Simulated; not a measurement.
The elements of this relaxed trial crystal are hidden behind letters.

```
lattice vectors (Å)
   0.0000    3.8359    3.8359
   3.8359    0.0000    3.8359
   3.8359    3.8359    0.0000
fractional positions
X 0.5000 0.5000 0.5000
Z 0.2500 0.2500 0.2500
Z 0.7500 0.7500 0.7500
Z 0.0000 0.0000 0.0000
Q 0.7459 0.2541 0.2541
Q 0.2541 0.7459 0.2541
Q 0.2541 0.7459 0.7459
Q 0.7459 0.2541 0.7459
Q 0.2541 0.2541 0.7459
Q 0.7459 0.7459 0.2541
```

Level of theory: DFT PBE, scalar-relativistic, plane waves, PAW. Cutoff 420 eV, Γ-centred 8×8×8 mesh (10-atom cell), Gaussian smearing of 0.10 eV, collinear spin.

```
Space group                               : Fm-3m (No. 225)
Conventional cell                         : a = 7.672 Å
Volume per atom                           : 11.29 Å³
Density                                   : 10.70 g/cm³
Formation energy                          : +0.28 eV/atom
Gap on the 8×8×8 mesh of the 10-atom cell : 0 eV (a metal)
Net moment per atom                       : 0.27 μB
```

Energies are uncorrected and count from the elements' standard states at the same level.

Question: X is a d-block element of period 4, Z is a d-block element of period 6 and Q is a p-block element of period 2. Which elements are they?

Answer: X = Mn, Z = Ir, Q = O, so the formula is MnIr3O6. Density times volume gives a mean mass of 10.70 × 11.29/1.6605 = 72.8 u per atom, and this set has 72.8 u. Mn is surrounded by 6 O at 1.89 Å; Ir on a site of symmetry -43m has 12 O at 2.71 Å; around O lie 1 Mn at 1.89 Å, 1 Ir at 1.95 Å, 8 O at 2.67–2.76 Å and 4 Ir at 2.71 Å; 1 more site not described. Other sets within the hints have nearly the same mass, so mass alone doesn't settle it; this one was computed.

These runs have no spin–orbit coupling, which can matter for Ir. No Hubbard U is applied to the 3d shell of Mn. Another magnetic order may lie lower. A structure relaxed within its symmetry needn't be a true minimum.

Wall-clock times with 10 atoms in the input, where recorded: PBE single point, 25 s; PBE cell relaxation (2 runs), 1.8 to 4.7 min each. They ran on one thread of Arm Neoverse V1. Launch command: `dft run input.yaml --threads 1 --pin off --max-ram 2560MiB --backend cpu --events-out ev --progress --plain --runs-dir out`. Each time covers all that its run computed. The hosts were shared, and the program was a development build.
